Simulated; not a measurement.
## How the functional changes PaSb (zincblende start)

The compound was started in one structure type and brought to zero pressure at each level (plane-wave PAW code unnamed, Gaussian smearing of 0.05 eV, scalar-relativistic unless SOC, spin–orbit coupling, is named). PBE+U (3 eV): U_eff = 3 eV on Pa 5f.

The start came from a table of structure types; no claim is made that the compound takes it.

The cell at PBEsol (neighbours within 15 % of each site's shortest distance, so a longer bond may be listed from one end only): The structure is cubic, space group F-43m (No. 216). Conventional cell: a = 6.906 Å, b = 6.906 Å, c = 6.906 Å, α = 90.00°, β = 90.00°, γ = 90.00°. Pa (site symmetry -43m) is surrounded by 4 Sb at 2.99 Å. Sb (site symmetry -43m) is surrounded by 4 Pa at 2.99 Å.

```csv
level,cutoff (eV),k-mesh,final group,a (Å),V (Å³/atom),gap (eV),B0 (GPa),E_f (eV/atom),largest moment (μB),moments
PBEsol,420,8×8×8,F-43m,6.906,41.17,metal,47,0.74,1.33,parallel
PBE+U (3 eV)†,420,8×8×8,F-43m,7.232,47.28,0.21,32,–,1.74,parallel
```

**Question.** Predict the results of PBE (420 eV, 10×10×10 mesh).

**Answer.** final group F-43m, a (Å) 7.013, V (Å³/atom) 43.11, gap (eV) metal, B0 (GPa) 42, E_f (eV/atom) 0.52, largest moment (μB) 1.39, moments parallel (‡).

Volumes against PBE: PBEsol −4.5 %, PBE+U (3 eV) +9.7 %. PBEsol < PBE is the usual order of volumes: a stronger gradient correction lowers the energy of inhomogeneous, expanded densities and so lengthens the bonds (here 1.5 % in length from PBEsol to PBE, a third of the change in volume). With the Hubbard U the volume changes by +9.7 %, the largest moment goes from 1.39 to 1.74 μB and the gap goes from zero (metallic) to 0.21 eV; the U localises the open shell and draws it out of the bonding, which widens the cell. The formation energy spans 0.22 eV/atom over the functionals (PBE lowest, PBEsol highest); the spread holds the functional's effect on the elements as well as on the compound.

† A lower electronic state or magnetic order may exist, which would shift these entries. ‡ The elastic check found it unstable, so the cell may be held only by its symmetry; for metals the mesh of that check is too coarse to be sure. No mark: no distortion tried lowers the energy by 0.5 meV/atom or more (2 in metals), or none was tried. The magnetic order is the one that the runs kept or chose among a few; it needn't be the lowest. Spin–orbit coupling is left out, which matters for the heaviest elements here. The moments of Pa are spin moments without spin–orbit coupling; the orbital moment opposes the spin and is often the larger, so measured totals differ in size and sign. The PAW datasets are PBE ones. The gaps are differences of one-electron levels. E_f is the formation energy from the elements run alike, at 0 K, without zero-point energy; it is good to about 0.01 eV/atom as a calculation, less where an element has an open f shell.

All runs used the PAW datasets of the set soft_2.

Timing: 21 of the runs behind this (inputs of 2 atoms) needed 5.6 s to 2.8 min of wall time each (median 43 s), on 2 to 4 threads of Arm Neoverse V1 (where recorded). Among them: PBEsol single point (4 runs), 5.6 to 6.3 s each on 4 threads; PBE single point (7 runs), 16 s to 2.8 min each on 2 threads; PBE+U single point (7 runs), 43 to 81 s each on 2 threads. Each time covers all that its run computed. Some hosts were shared with other jobs. The program was a development build.
